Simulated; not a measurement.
# Competing defect configurations in spinel ZnAl2O4, charge +2

Calculated with an electronic-structure code (density functional theory, PAW, plane waves); no spin–orbit coupling unless a column names it. Supercell Zn9Al16O32, charge +2, a = 8.091 Å, b = 8.091 Å, c = 8.091 Å, α = 90.00°, β = 90.00°, γ = 90.00°, the single k point (¼, ¼, ¼) without its symmetry partners. All starts hold the same atoms, so total energies compare directly. Each was relaxed with PBEsol in a fixed cell; other functionals are single points on PBEsol atoms.

Starts (places in fractions of the cell):
- start 1: Zn started on an Al site and Al started in the widest void, 1.82 Å apart on the ideal sites at (0.500, 0.500, 0.500; 0.639, 0.375, 0.375)
- start 2: an added Zn started as a split pair with an Al atom at (0.500, 0.500, 0.500)
- start 3: Zn started in the widest void at (0.639, 0.375, 0.375)
- start 4: an added Zn started as a split pair with a Zn atom at (0.875, 0.375, 0.375)
- start 5: Zn started at a second open point at (0.500, 0.708, 0.292)
- start 6: Zn started on an O site and O started in the widest void, 3.74 Å apart on the ideal sites at (0.486, 0.486, 0.264; 0.615, 0.367, 0.836)

Which start is likely to end lowest, and by about how much?

PBEsol: start 2, start 3, start 4, start 5 (one structure), by 1.63 eV over the next; HSE06: start 2, start 3, start 4, start 5 (one structure), by 1.62 eV over the next.

| start | PBEsol energy above the lowest (eV) | HSE06 energy above the lowest (eV) | moment (μB; PBEsol, HSE06) | nearest atoms at the end (Å) |
| --- | --- | --- | --- | --- |
| start 1 | 1.63 | 1.62 | 0 (no spin) | O 1.85, O 1.91, O 1.91, O 2.40 |
| start 2 | 0.00 | 0.00 | 0 (no spin) | O 1.85, O 2.01, O 2.01, O 2.27 |
| start 3 | 0.00 | 0.00 | 0 (no spin) | O 1.85, O 2.01, O 2.01, O 2.26 |
| start 4 | 0.01 | 0.01 | 0 (no spin) | O 1.85, O 2.01, O 2.01, O 2.26 |
| start 5 | 0.00 | 0.00 | 0 (no spin) | O 1.85, O 2.01, O 2.02, O 2.26 |
| start 6 | 6.65 | 7.07 | 0 (no spin) | O 2.24, Zn 2.38, O 2.47, Al 2.59 |

The functionals agree on the lowest. By HSE06 the Boltzmann weight of the second against the lowest is about 7e-09 at 1000 K, before site counts and vibrations. In start 2, start 3, start 5, start 6 an atom moved over 1.2 Å, so the end is another structure than the start's name says.

Nearest atoms count from the first placed atom, else from the first vacant site. Each end is a point of small forces, not tested as a minimum, and a lower structure may exist that no start reached.

Wall times with 57 atoms in the input: PBEsol relaxation (6 runs), 27 to 83 s each; HSE06 single point (6 runs), 57 to 97 s each. They ran on 8 threads of various Intel Xeon processors. Launch command: `dft run in.yaml --threads 8 --pin off --max-ram 13300MiB --runs-dir r --events-out ev --progress --plain`. This isn't a like-for-like benchmark. The hosts were shared, and the program was a development build.
